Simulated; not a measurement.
CoS: single point with PBEsol+U

Crystal: CoS.

```xyz
4
Lattice="3.1098 0.0000 0.0000 0.0000 3.1098 0.0000 0.0000 0.0000 6.2196" Properties=species:S:1:pos:R:3 pbc="T T T"
Co    0.0000    0.0000    0.0000
Co    0.0000    0.0000    3.1098
S     1.5549    1.5549    1.5549
S     1.5549    1.5549    4.6647
```

Measurements of this composition are mostly on another form, of space group No. 194.

The cell isn't the ideal one: the cell as VASP's run set it.

```json
{"Program": "unnamed code", "Task": "single point", "Functional": "PBEsol", "Potentials or basis": "all-electron LAPW, scalar-relativistic", "Cutoff": "188 eV (chosen from the basis error)", "Basis error allowed": "0.002 eV/atom", "k mesh": "6 × 6 × 3", "Occupations": "gaussian, width 0.05 eV", "Spin": "collinear spin, antiferromagnetic start", "Starting moments": "[2.0, -2.0, 0.0, 0.0] μB", "Hubbard terms": "Co d U = 4 eV"}
```

* Pressure: -8.2 GPa
* Band gap on the k mesh: none (metal or under the smearing width)
* Net moment: 0.00 μB per cell
* Absolute moment: 5.01 μB per cell
* Site moments: Co +2.36, -2.36; S +0.00 μB

Stress tensor (GPa, compression positive):
```
-8.45  0.00  0.00
 0.00 -8.45  0.00
 0.00  0.00 -7.56
```

Levels at points of the mesh, in eV from the Fermi level:
Spin up:
```
             k point  band 27  band 28  band 29  band 30  band 31  band 32  band 33  band 34  band 35  band 36
  (0.00, 0.00, 0.00)    -1.52    -1.52    -1.52    -1.09    -1.09     0.77     1.41     1.69     1.69     4.74
 (0.00, -0.50, 0.00)    -3.84    -2.73    -1.18    -1.08     0.17     0.36     0.36     1.65     1.66     4.73
(-0.50, -0.50, 0.00)    -3.44    -3.24    -3.19    -2.77     0.18     0.37     1.25     1.25     1.51     1.66
```
Spin down:
```csv
k point,band 27,band 28,band 29,band 30,band 31,band 32,band 33,band 34,band 35,band 36
"(0.00, 0.00, 0.00)",-1.52,-1.52,-1.52,-1.09,-1.09,0.77,1.41,1.69,1.69,4.74
"(0.00, -0.50, 0.00)",-3.84,-2.73,-1.18,-1.08,0.17,0.36,0.36,1.65,1.66,4.73
"(-0.50, -0.50, 0.00)",-3.44,-3.24,-3.19,-2.77,0.18,0.37,1.25,1.25,1.51,1.66
```

It took 39 s on 4 threads of Intel(R) Xeon(R) Processor @ 2.50GHz (Skylake/Cascade Lake), with other jobs on the host, peak memory 0.74 GiB.

Caveat: the k mesh is thin for a metal, which can move the energy by tens of meV per atom; the magnetic state may not be the lowest; U is the effective U less J, on atomic orbitals that reach past the spheres. The state reached can hang on the start; a lower one may exist.
